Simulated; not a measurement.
Computed with DFT PBE, scalar-relativistic, plane waves, PAW. All cells share a 420 eV cutoff and Γ-centred k meshes spaced about 0.3 Å⁻¹ or finer (0.25 for metals, 2π included). No spin polarisation.

This relaxed In2S cell comes from a structure search over trial cells.

```
In S
1.0
     4.04385    0.00000    0.00000
    -2.02193    3.50208    0.00000
     0.00000    0.00000    5.67750
In S
2 1
Direct
  0.33333 0.66667 0.29350
  0.66667 0.33333 0.70650
  0.00000 0.00000 0.00000
```

**Question.** Is this structure dynamically stable?

**Answer.** As far as tested, yes. The phonons on a 2×2×1 q mesh of the computed 3-atom cell show no imaginary mode. (Phonon run: 12×12×6 k mesh, Gaussian smearing of 0.10 eV.) With atoms moved at random, it ended within 5 meV/atom of its own energy, in a cell of lower symmetry. The optical modes at Γ run from 69 to 123 cm⁻¹, and the highest mode on the mesh lies at 177 cm⁻¹. The cell is of the anti-cadmium iodide type. In has 3 S at 2.87 Å and 3 In at 3.31 Å; S is surrounded by 6 In at 2.87 Å. The phonon run warned that its eigensolver hadn't fully converged.

Phonons of metals hang on the k mesh and the smearing.

Wall time of the runs, where recorded: PBE cell relaxation (3 atoms), 57 s on one thread; PBE phonon run, 2 min on 3 threads. They ran on Intel Xeon Platinum 8259CL (Skylake/Cascade Lake). Each time covers all that its run computed. The hosts were shared, so the times are rough. The program was a development build.
